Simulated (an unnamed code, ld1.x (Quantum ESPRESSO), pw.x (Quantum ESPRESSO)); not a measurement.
# From atom to crystal: RRKJ potential for La

| Item | Value |
| --- | --- |
| Element | La (Z = 57) |
| Generator | ld1.x (Quantum ESPRESSO) 7.5 |
| Type | norm-conserving RRKJ (Kleinman–Bylander form) |
| Functional | PBE |
| Relativity | scalar-relativistic |
| Frozen core | [Xe] |
| Valence charge | 3 |
| Reference configuration | 4f0 5d1 6s1 6p1 |
| Partial waves | 6p (bound): rc 4.20 bohr; 5d (bound): rc 2.25 bohr; 4f (bound, empty): rc 1.35 bohr; 6s (bound): rc 3.00 bohr |
| Local potential | the s channel |
| Core correction | none |

Crystal test: sc La in pw.x 7.5, no spin, 10³ k-points, Fermi–Dirac smearing 0.01 Ry, cutoffs 40/160 Ry. The reference is all-electron LAPW (unnamed code) with the same functional, mesh and smearing; V0 and B0 come from Birch–Murnaghan fits to the pressures at five volumes. Errors are pseudo minus all-electron; Δ is the rms difference of the E(V) curves that follow from these fits, minima aligned, over ±6 % about the mean V0. Mesh and smearing are coarse, so the numbers serve the comparison and aren't converged zero-temperature values; the lattice is a test structure that the element need not adopt.

All-electron: a0 = 3.331 Å (V0 = 36.94 Å³/atom), B0 = 22.3 GPa.

How far does the potential miss the all-electron equation of state?

mean pressure error (GPa): +2.94. The pressure does not cross zero within the volumes sampled, so no fit is given. The largest radius (4.20 bohr) exceeds half the bond length (3.15 bohr), so the spheres overlap, which is one possible source of error among others. This is a poor potential for the solid. Atomic configuration tests: 1 of 7 tests not solved or not reliable. The logarithmic derivative shows an extra or strongly shifted pseudo pole above the reference energy (s near 1.26 Ry).

```csv
V (Å³/atom),P all-electron (GPa),P pseudo (GPa)
35.159,1.20,4.39
36.084,0.55,3.61
37.009,-0.04,2.91
37.934,-0.56,2.26
38.859,-1.03,1.67
```

At the middle volume, how do free energy and pressure move when the wave cutoff is lowered (ecutrho kept at four times it)?

```tsv
cutoff (Ry)	shift of F (meV/atom)	shift of P (GPa)
18	+156.3	-0.12
24	+64.0	-0.69
32	+6.8	-0.04
```

Input at the middle volume:

```
&control
  calculation='scf', prefix='x', pseudo_dir='./', outdir='./tmp', tstress=.true., disk_io='none'
/
&system
  ibrav=0, nat=1, ntyp=1, ecutwfc=40, ecutrho=160, nbnd=8,
  occupations='smearing', smearing='fd', degauss=0.01
/
&electrons
  conv_thr=1e-09, mixing_beta=0.4, electron_maxstep=70
/
ATOMIC_SPECIES
La 1.0 La.UPF
CELL_PARAMETERS angstrom
  3.33249201 0.00000000 0.00000000
  0.00000000 3.33249201 0.00000000
  0.00000000 0.00000000 3.33249201
ATOMIC_POSITIONS crystal
La 0.0000 0.0000 0.0000
K_POINTS automatic
10 10 10 0 0 0
```

```bash
pw.x < La.scf.in > La.scf.out
```

Lines of the output:

```
Message from routine setup:
     using ibrav=0 with symmetry is DISCOURAGED, use correct ibrav instead
     lattice parameter (alat)  =       6.2975  a.u.
     unit-cell volume          =     249.7491 (a.u.)^3
     number of electrons       =         3.00
     number of Kohn-Sham states=            8
     kinetic-energy cutoff     =      40.0000  Ry
     charge density cutoff     =     160.0000  Ry
     scf convergence threshold =      1.0E-09
     Exchange-correlation= PBE
     number of k points=    56  Fermi-Dirac smearing, width (Ry)=  0.0100
     iteration #  1     ecut=    40.00 Ry     beta= 0.40
     total energy              =      -2.84981299 Ry
     estimated scf accuracy    <       0.00177505 Ry
     iteration #  2     ecut=    40.00 Ry     beta= 0.40
     total energy              =      -2.85030399 Ry
     estimated scf accuracy    <       0.00057884 Ry
     iteration #  3     ecut=    40.00 Ry     beta= 0.40
     total energy              =      -2.85035654 Ry
     estimated scf accuracy    <       0.00000661 Ry
     iteration #  4     ecut=    40.00 Ry     beta= 0.40
     total energy              =      -2.85036201 Ry
     estimated scf accuracy    <       0.00000178 Ry
     iteration #  5     ecut=    40.00 Ry     beta= 0.40
     total energy              =      -2.85036204 Ry
     estimated scf accuracy    <       0.00000043 Ry
     iteration #  6     ecut=    40.00 Ry     beta= 0.40
     total energy              =      -2.85036211 Ry
     estimated scf accuracy    <          1.0E-09 Ry
     iteration #  7     ecut=    40.00 Ry     beta= 0.40
     total energy              =      -2.85036211 Ry
     estimated scf accuracy    <          2.1E-09 Ry
     iteration #  8     ecut=    40.00 Ry     beta= 0.40
     the Fermi energy is     4.7206 ev
!    total energy              =      -2.85036211 Ry
     estimated scf accuracy    <          1.3E-11 Ry
     smearing contrib. (-TS)   =      -0.00819566 Ry
     The total energy is F=E-TS. E is the sum of the following terms:
     one-electron contribution =       2.46602036 Ry
     hartree contribution      =       0.01012003 Ry
     xc contribution           =      -1.26341379 Ry
     ewald contribution        =      -4.05489306 Ry
     convergence has been achieved in   8 iterations
          total   stress  (Ry/bohr**3)                   (kbar)     P=       29.09
     Message from routine punch:
     Nothing written, as per user request (disk_io='none')
```

The run at the middle volume (56 k-points, 8 iterations) took about 4.1 s on one core of a shared host (Intel(R) Xeon(R) Platinum 8488C, 192 threads, 1488 GiB, load 24).
